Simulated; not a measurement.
A trial structure of BaSr2S3 was built thus: random cell by space group and Wyckoff sites (P3m1, No. 156). Lengths were set from tabulated atomic sizes, so they are only a guess.

```
Ba Sr S
1.0
     5.15103    0.00000    0.00000
    -2.57551    4.46092    0.00000
     0.00000    0.00000    7.46607
Ba Sr S
1 2 3
Direct
  0.00000 0.00000 0.75364
  0.66667 0.33333 0.66248
  0.33333 0.66667 0.00724
  0.00000 0.00000 0.31026
  0.66667 0.33333 0.20299
  0.33333 0.66667 0.45977
```

Method: DFT PBE, scalar-relativistic, plane waves, PAW. Cutoff 420 eV, Gaussian smearing, Γ-centred meshes. Cell and atoms relax first on a coarse mesh, the cell is then made exact in the group found at 0.06 to 0.08 Å, and last on a converged mesh; the steps can't lower the symmetry of their start. No spin polarisation.

A guess keeps its type if space group and coordination stay and the shape of the cell changes little (axis ratios within about 15 %, angles within 6°); the volume may change.

Problem. Will the relaxed cell still be of the starting type?

Solution. It doesn't keep its type. The symmetry goes from P3m1 (No. 156) to P-3m1 (No. 164). The volume per atom grows by 3.3 %, from 28.6 to 29.5 Å³. The shortest distance goes from 3.05 Å (Ba–Sr) to 3.05 Å (Sr–S). Counting neighbours within 15 % of an atom's shortest distance, the start has Ba 4, S 7/10, Sr 7/10 and the end Ba 6, S 6, Sr 6. In detail, at the end Ba has 6 S at 3.17 Å, 6 Ba at 4.37 Å and 6 Sr at 4.43 Å; around Sr lie 6 S at 3.05 Å, 9 Sr at 4.27–4.37 Å and 3 Ba at 4.43 Å; S on a site of symmetry -3m has 6 Sr at 3.05 Å; 1 more site not described.

```
Ba Sr S
1.0
     4.36763    0.00000    0.00000
    -2.18382    3.78248    0.00000
     0.00000    0.00000   10.72356
Ba Sr S
1 2 3
Direct
  0.00000 0.00000 0.50000
  0.66667 0.33333 0.16058
  0.33333 0.66667 0.83942
  0.00000 0.00000 0.00000
  0.66667 0.33333 0.67887
  0.33333 0.66667 0.32113
```

The zero of energy is the elements' standard structures at the same level; no fitted shifts are applied.

Problem. At what energy does it end?

Solution. −2.145 eV/atom. Whether it is stable depends on the other phases of the system, which aren't compared here.

The last run used a 6×6×4 mesh (in the run's order of axes) for its 6-atom cell and Gaussian smearing of 0.02 eV. The reference form of S is held partly by dispersion forces, which this level lacks. Symmetry constrained the relaxation, so the result can be a saddle point.

In counts of neighbours, a slash parts the counts of unlike sites.

Run times: 3 of the runs behind this (inputs of 6 atoms; 1 unconverged or failed) lasted 37 to 68 s of wall time each, on one thread of Arm Neoverse V1. Launch command: `dft run input.yaml --threads 1 --pin off --max-ram 2560MiB --backend cpu --events-out ev --progress --plain --runs-dir out`. The hosts were shared, and the program was a development build.
